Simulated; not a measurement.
Least gap on mesh and path from r2SCAN to PBE

Results calculated with an electronic-structure code, not measured. Kohn-Sham band structure along a path of special k points, counted from the Fermi level; b1 is the highest level under it at the first point, a1 the next above; plane waves with PAW datasets, Gamma-centred k mesh.

Settings of every row: dispersion none; spin none; occupations gaussian; smearing width 0.02 eV; points per segment 14; every nth row 2; spin channel both.

Limits: no spin-orbit coupling, which shifts gaps with heavier elements (CdF2, MoPbO4); no spin polarisation, so any row whose d shell is partly filled may stand in the wrong state; cells from prototypes or lists of computed structures, which needn't be the stable phases (all rows).

Limits of some rows: xc potential rough in thin density (TiO2, MoPbO4, ZnF2, LiAlCl4).

Each row is one system, at the same atoms, with functional r2SCAN and with PBE. The wave cutoff is 500 eV in the first and 420 eV in the second. The rows are a selection: systems with far-off first values are left out.

| row | formula | space group | atoms in the cell | V (Å³/atom) | k mesh | r2SCAN (eV) | PBE (eV) |
| --- | --- | --- | --- | --- | --- | --- | --- |
| 1 | ZnO | Fdd2 (43) | 4 | 11.21 | 14x14x14 | 0.998 | 0.502 |
| 2 | CaO | I4/mcm (140) | 8 | 18.79 | 8x8x8 | 2.625 | 2.371 |
| 3 | CdF2 | Fm-3m (225) | 3 | 13.72 | 8x8x8 | 3.604 | 2.915 |
| 4 | TiO2 | Fd-3m (227) | 6 | 24.65 | 6x6x6 | 3.704 | 3.271 |
| 5 | SrO | R-3m (166) | 6 | 17.58 | 6x6x6 | 3.988 | 3.501 |
| 6 | MoPbO4 | F-43m (216) | 6 | 37.36 | 4x4x4 | 4.045 | ? |
| 7 | Li3AlH6 | R3 (146) | 10 | 8.49 | 6x6x6 | 4.407 | 3.818 |
| 8 | ZnF2 | Fd-3m (227) | 6 | 28.95 | 6x6x6 | 5.076 | 4.305 |
| 9 | LiAlCl4 | F-43m (216) | 6 | 48.44 | 4x4x4 | 6.259 | 5.392 |
| 10 | LiCl | R3m (160) | 6 | 20.83 | 6x6x6 | 6.371 | 5.724 |

Question: what least gap on mesh and path should MoPbO4 (row 6) have with PBE?

Worked estimate. Take the shift, the second value less the first: -0.496, -0.254, -0.689, -0.433, -0.487, -0.589, -0.771, -0.867, -0.647 eV in the shown rows, -0.5814 eV in the mean. Its slope on the first value, -0.0744, is under 2.5 standard errors, so the mean serves, with a standard deviation of 0.187 eV. The shift is -0.581 eV, which gives 4.045 − 0.581 = 3.464 eV.

The calculation gave 3.741 eV, a shift of -0.304. The estimate is 0.277 eV too low, within two standard deviations; taking the first value unchanged would miss by 0.304 eV.

Wall times with 3 to 10 atoms in the input: PBE single point (10 runs), 18 s to 4.2 min each; r2SCAN single point (10 runs), 24 s to 7.9 min each. They ran on one thread of various AMD EPYC, Arm Neoverse and Intel Xeon processors. Launch command of the longest: `dft run input.yaml --threads 1 --pin off --max-ram 2560MiB --backend cpu --events-out ev --progress --plain --runs-dir out`. The times give a sense of scale, and aren't a controlled comparison. The hosts were shared with other jobs. The program was a development build.
